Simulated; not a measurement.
Lu: from pressures at one cell to lattice constants

```
Lu
1.0
     3.20283    0.00000    0.00000
     0.00000    3.20283    0.00000
     0.00000    0.00000    3.20283
Lu
1
Direct
  0.00000 0.00000 0.00000
```

The structure comes from a relaxation in the same program, started in the sc type, and has space group Pm-3m. Whether it is a known phase or the ground state wasn't checked.

No spin–orbit coupling, which matters for the heavy atoms here.

All-electron LAPW, scalar-relativistic.

The runs use a Γ-centred 13×13×13 k mesh, Fermi–Dirac smearing of 0.03 eV, basis error target 0.25 meV/atom, no spin polarisation.

With PBE, a Birch–Murnaghan fit over five volumes gives V0 = 32.86 Å³/atom, B0 = 29.9 GPa and B0′ = 3.19. At the listed cell (32.86 Å³/atom) the functionals give these pressures:

```csv
functional,P (GPa)
PBE,0.00
LDA,-4.15
PBEsol,-2.08
r²SCAN,-0.72
```

Taking the stiffness at this cell, B = B0 + B0′P = 29.9 GPa, to hold for all functionals, estimate each one's zero-pressure volume for this shape.

Murnaghan's form from the cell, V0 = V (1 − B0′P/B)^(−1/B0′), gives PBEsol 30.86, r²SCAN 32.10 Å³/atom, against 32.86 for PBE; in length, PBEsol -2.1 %, r²SCAN -0.8 % from PBE. Each functional's own stiffness differs, by 20 to 30 % at times, and the shifts of volume are uncertain by as much. LDA lies too far from zero pressure for this estimate.

A second PBEsol run at V/V(cell) = 0.96 gives -0.95 GPa. Use both PBEsol points to improve its estimate.

The mean modulus over that step is −ΔP/Δln V = 28 GPa. A Murnaghan curve with the same B0′ through both points has B0 = 33 GPa and V0 = 30.59 Å³/atom, which replaces the first estimate of 30.86.

A second r²SCAN run at V/V(cell) = 1.04 gives -1.86 GPa. Use both r²SCAN points to improve its estimate.

The mean modulus over that step is −ΔP/Δln V = 29 GPa. A Murnaghan curve with the same B0′ through both points has B0 = 33 GPa and V0 = 32.13 Å³/atom, which confirms the first estimate of 32.10.

Timing: 10 timed runs behind this took 6.7 to 15 s of wall time each (median 10 s), on one thread of AMD EPYC 9R14 (Zen 4), where recorded. Some hosts were shared with other jobs. The program was a development build.
